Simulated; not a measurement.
The cell below belongs to a search over invented structures; it isn't taken from experiment.

Input and command of a plane-wave DFT calculation:

```yaml
crystal:
  lattice:
    - [0.0420695533, -0.0510615795, 4.7033461516]
    - [5.9645045705, 0.1905148338, 0.0510654393]
    - [-2.8172615993, 5.0184839623, -0.0792092022]
  atoms:
    - { symbol: V, position: [0.378100488, 0.3000966845, 0.6593515318] }
    - { symbol: V, position: [0.3696615334, 0.6578470045, 0.3249263563] }
    - { symbol: O, position: [0.0858783437, 0.3466793647, 0.7074270398] }
    - { symbol: O, position: [0.4932575802, 0.9920880512, 0.4836324263] }
    - { symbol: O, position: [0.4714067425, 0.4923547161, 0.4683458323] }
    - { symbol: O, position: [0.4896673715, 0.5287417282, 1.0343287839] }
    - { symbol: O, position: [0.0510422109, 0.6821924507, 0.3219880297] }
basis:
  ecutwfc: 420
kpoints:
  mp_grid: { grid: [4, 3, 3] }
hamiltonian:
  xc: pbe
scf:
  occupations: { method: gaussian, width: 0.1 }
  lower_state_search: "off"
output:
  forces: true
  stress: true
  eigenvalues: true
relax:
  adjacent_minimum: "off"
  f_tol: 0.025
  max_steps: 60
  cell: { stress_tol: 0.25 }
```

```bash
dft run input.yaml --threads 1 --pin off --max-ram 2560MiB --backend cpu --events-out ev --progress --plain --runs-dir out
```

Processor: Arm Neoverse V2, 1 thread, on a host shared with other jobs.

Task: How long does it run, and how much memory does it take?

Result: About 79 s, peak memory 0.38 GiB. It solves 35 bands at 19 k points (after reduction by symmetry) with about 2807 plane waves (on the last cell), in 71 SCF iterations over 8 ionic steps.
